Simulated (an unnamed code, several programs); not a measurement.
Ca3PbS4 as one 8-atom ordering (Pm-3m) on the rocksalt lattice, relaxed with r2SCAN in the unnamed code (plane waves, PAW): the symmetry is Pm-3m (No. 221, cubic); a = 5.784 Å in the conventional setting, 24.19 Å³ an atom. Pb has 6 S at 2.89 Å; S has 6 Ca at 2.89 Å; Ca has 6 S at 2.89 Å; S has 4 Ca at 2.89 Å and 2 Pb at 2.89 Å. The cell was then scaled with its shape and fractional coordinates held. All values are calculated for a non-magnetic cell, which may be hypothetical.

| V (Å³/atom) | E (meV/atom) |
| --- | --- |
| 22.738 | 18.12 |
| 23.463 | 4.27 |
| 24.189 | 0.00 |
| 25.640 | 14.88 |

(1) Pass a cubic E = c₀ + c₁u + c₂u² + c₃u³, with u = V − 24.008 Å³, through these points.

(2) Where is the minimum, and what bulk modulus follows?

(3) Predict the energy and the pressure at the withheld volume, 24.915 Å³.

## Answers

(1) c₀ = 0.24, c₁ = -2.778, c₂ = 8.155, c₃ = -0.5858 (meV and Å³).

(2) dE/du = 0 at u = +0.174, so V₀ = 24.18 Å³. B = V₀ d²E/dV² = 24.18 × (2c₂ + 6c₃u) = 24.18 × 15.700 = 380 meV/Å³, and 1 meV/Å³ is 0.16022 GPa: 61 GPa. A third-order Birch-Murnaghan fit to all five points gives 24.19 Å³ and 60 GPa.

(3) With u = +0.907: E ≈ 3.99 meV and P = −dE/dV ≈ -1.69 GPa. The run gives 3.93 meV and, from its stress, -1.68 GPa.

Timing: 5 of the runs behind this (r2SCAN single point; inputs of 8 atoms) took 7.7 to 8.1 s of wall time each (median 8 s), on 2 threads of Arm Neoverse V1. Launch command: `dft run input.yaml --threads 2 --pin off --max-ram 3686MiB --backend cpu --events-out ev --progress --plain --runs-dir out`. The hosts were shared, so the times are rough. The unnamed code was a development build.
